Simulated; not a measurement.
Molecular dynamics on a 2×2×2 supercell (16 atoms) of CaO (zincblende), relaxed with r2SCAN. Forces come from PBEsol in a plane-wave code: constant energy and volume (NVE), velocities drawn at 1300 K, steps of 1 fs. Computed, non-magnetic; the trajectory is short and the cell small, so nothing here is a converged average. The structure comes from a prototype and may be hypothetical.

```yaml
crystal:
  lattice:
    - [0.0, 5.2134634832, 5.2134634832]
    - [5.2134634832, 0.0, 5.2134634832]
    - [5.2134634832, 5.2134634832, 0.0]
  atoms:
    - { symbol: Ca, position: [0.0, 0.0, 0.0] }
    - { symbol: O, position: [0.125, 0.125, 0.125] }
    - { symbol: Ca, position: [0.0, 0.0, 0.5] }
    - { symbol: O, position: [0.125, 0.125, 0.625] }
    - { symbol: Ca, position: [0.0, 0.5, 0.0] }
    - { symbol: O, position: [0.125, 0.625, 0.125] }
    - { symbol: Ca, position: [0.0, 0.5, 0.5] }
    - { symbol: O, position: [0.125, 0.625, 0.625] }
    - { symbol: Ca, position: [0.5, 0.0, 0.0] }
    - { symbol: O, position: [0.625, 0.125, 0.125] }
    - { symbol: Ca, position: [0.5, 0.0, 0.5] }
    - { symbol: O, position: [0.625, 0.125, 0.625] }
    - { symbol: Ca, position: [0.5, 0.5, 0.0] }
    - { symbol: O, position: [0.625, 0.625, 0.125] }
    - { symbol: Ca, position: [0.5, 0.5, 0.5] }
    - { symbol: O, position: [0.625, 0.625, 0.625] }
kpoints:
  mp_grid: { grid: [2, 2, 2] }
hamiltonian:
  xc: pbesol
scf:
  occupations: { method: fermi_dirac, width: 0.112 }
md:
  ensemble: nve
  temperature: 1300
  timestep: 1.0
  n_steps: 40
  initial_velocities: maxwell_boltzmann
  seed: 5646
```

Command: `dft run input.yaml --threads 4 --pin off --max-ram 3686MiB --backend cpu --events-out ev --progress --plain --runs-dir out`.

Question: It ran on 4 threads of Arm Neoverse N1, on a shared host, load about 0.8 per core. About how long did it take, and how much host memory at the peak?

Answer: About 2.1 min, with a peak of 0.88 GiB.

```csv
step,t (fs),T (K),free energy F from step 0 (meV/atom),kinetic energy (meV/atom),largest force (eV/Å)
0,0,1300,0.0,157.5,0.00
1,1,1296,0.5,157.0,0.21
2,2,1282,2.1,155.4,0.41
3,3,1261,4.8,152.8,0.60
4,4,1231,8.4,149.2,0.78
5,5,1194,12.9,144.7,0.95
6,6,1150,18.2,139.4,1.11
7,7,1101,24.2,133.4,1.27
8,8,1046,30.8,126.8,1.42
9,9,988,37.9,119.7,1.56
10,10,926,45.3,112.3,1.70
11,11,863,53.0,104.6,1.83
12,12,800,60.7,96.9,1.96
13,13,737,68.3,89.3,2.07
14,14,676,75.7,81.9,2.18
15,15,618,82.7,74.9,2.28
16,16,565,89.2,68.4,2.38
17,17,516,95.1,62.5,2.46
18,18,473,100.3,57.3,2.53
19,19,436,104.8,52.9,2.60
20,20,407,108.4,49.3,2.65
21,21,384,111.1,46.5,2.69
22,22,368,113.0,44.6,2.72
23,23,359,114.1,43.6,2.74
24,24,357,114.4,43.3,2.75
25,25,361,114.0,43.7,2.75
26,26,369,112.9,44.8,2.74
27,27,383,111.2,46.4,2.72
28,28,400,109.1,48.5,2.69
29,29,421,106.6,51.0,2.66
30,30,444,103.8,53.8,2.62
31,31,469,100.8,56.8,2.57
32,32,494,97.7,59.9,2.52
33,33,520,94.6,63.0,2.46
34,34,546,91.4,66.2,2.41
35,35,571,88.4,69.2,2.35
36,36,595,85.5,72.1,2.29
37,37,617,82.8,74.8,2.22
38,38,638,80.3,77.3,2.16
39,39,657,78.0,79.6,2.10
40,40,674,75.9,81.7,2.04
```

The temperature starts at 1300 K, is lowest at step 24 (357 K, 24 fs) and ends at 674 K. The atoms start on their lattice sites with kinetic energy alone, so much of it first passes into potential energy. The conserved energy stays within 0.12 meV an atom. By the last step the atoms have moved 0.22 Å in the root mean square, the drift of the whole cell taken out, 0.45 Å at most.

Positions (Å) and forces (eV/Å) at step 40:
```
Ca  -0.091  -0.154   0.092    -0.051   0.159  -0.071
O    1.299   1.243   1.198    -0.207  -0.284   0.316
Ca   2.680   2.502   0.073    -0.093   1.169   0.130
O    3.888   3.762   1.492    -0.405   0.739  -0.067
Ca   2.522  -0.122   2.565     0.276  -0.124  -0.039
O    3.892   1.097   3.785     0.197   0.133   0.531
Ca   5.193   2.483   2.647     0.089   0.650  -0.088
O    6.562   3.917   4.027    -0.268  -0.760  -0.237
Ca   0.129   2.701   2.554     0.371  -0.126   0.000
O    1.420   4.046   3.951    -0.382   0.088  -0.112
Ca   2.462   5.569   2.830     0.436  -0.922  -1.770
O    4.023   6.710   3.788    -0.327  -0.527   0.619
Ca   2.727   2.640   5.047    -0.332  -0.401   0.334
O    3.981   3.838   6.509    -0.338   0.352  -0.373
Ca   5.161   5.199   5.168     0.590   0.484  -0.162
O    6.394   6.759   6.225     0.445  -0.630   0.990
```
